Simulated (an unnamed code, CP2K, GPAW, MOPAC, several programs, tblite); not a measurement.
# BaBr₂ (2H-MoS2 type) from semi-empirical methods to plane-wave DFT

BaBr₂ built on the 2H-MoS2 prototype, relaxed with r2SCAN+rVV10 in the unnamed code, was computed with several methods. It is hexagonal, P6_3/mmc (No. 194); a = 4.676 Å, c = 12.622 Å in the conventional setting, 39.84 Å³ an atom. Around Ba lie 6 Br at 3.24 Å; around Br lie 3 Ba at 3.24 Å. The cell comes from a prototype generator: it can be a known phase or a hypothetical one. Spin polarisation is off.

```xyz
6
Lattice="4.6763 0.0000 0.0000 -2.3382 4.0498 0.0000 0.0000 0.0000 12.6223" Properties=species:S:1:pos:R:3 pbc="T T T"
Ba    0.0000    2.6999    3.1556
Ba    2.3382    1.3499    9.4668
Br    2.3382    1.3499    4.9555
Br    2.3382    1.3499    1.3557
Br    0.0000    2.6999   11.2666
Br    0.0000    2.6999    7.6669
```

Gaps and times are for a single point on this cell; volume and bulk modulus come from each method's own relaxation or energy curve at fixed shape, which is too stiff where a cell has free coordinates or axes. Times are rough, from shared hosts (Arm Neoverse V2), and each method has its own mesh and cell size. A double dagger marks a value from a curve with shape and coordinates held. PM6 (MOPAC): levels, charges or heat of formation failed a check of plausibility, so no values are given. PM6 (MOPAC), PM7 (MOPAC), GFN2-xTB (tblite) treat a cluster of cells at its zone centre, which samples few k points: where these miss a band edge, the gap comes out too large for that reason alone. Gaps from k meshes are read at a limited set of points (mesh, symmetry points, PBE's band edges), so each method's own least gap may be somewhat smaller. xTB and the PM methods were fitted mostly to molecules, and can miss a solid's gap by electronvolts. Minimal bases can be far off for gaps. Curves at held shape can't give the bulk modulus of a layered or molecular crystal, so none is listed. GLLB-SC's gap includes the derivative discontinuity. d marks a direct gap, i an indirect one (no mark: not told apart), a dash a value that wasn't computed or didn't pass its checks.

```tsv
method	kind	gap (eV)	own volume (Å³/atom)	bulk modulus (GPa)	atoms computed	processor time
PM7 (MOPAC)	semi-empirical	6.62	–	–	24	–
GFN2-xTB (tblite)	tight binding	4.88	–	–	24	–
light PBE (260 eV, its own mesh)	light plane-wave	3.54 d	–	–	6	2.6 s
PM6 (MOPAC)	semi-empirical	–	–	–	24	–
PBE	semilocal	3.51 d	–	–	6	8.7 s
PBE/SZV (CP2K)	small basis	1.75 d	–	–	6	–
PBE/DZVP (CP2K)	small basis	3.79 i	42.44‡	–	6	–
r2SCAN	semilocal	3.92 i	–	–	6	20 s
GLLB-SC (GPAW)	model potential	6.55	–	–	6	–
```

Against r2SCAN (3.92 eV) the nearest gap at the points sampled is that of PBE/DZVP (CP2K) (-0.13 eV) and the farthest that of PM7 (MOPAC) (+2.70 eV). r2SCAN is only a yardstick of convenience: semilocal gaps usually lie below measured ones, which GLLB-SC and hybrids aim to mend.

Runs without a result: GFN1-xTB (tblite) (single point).

Spin-orbit coupling is left out.
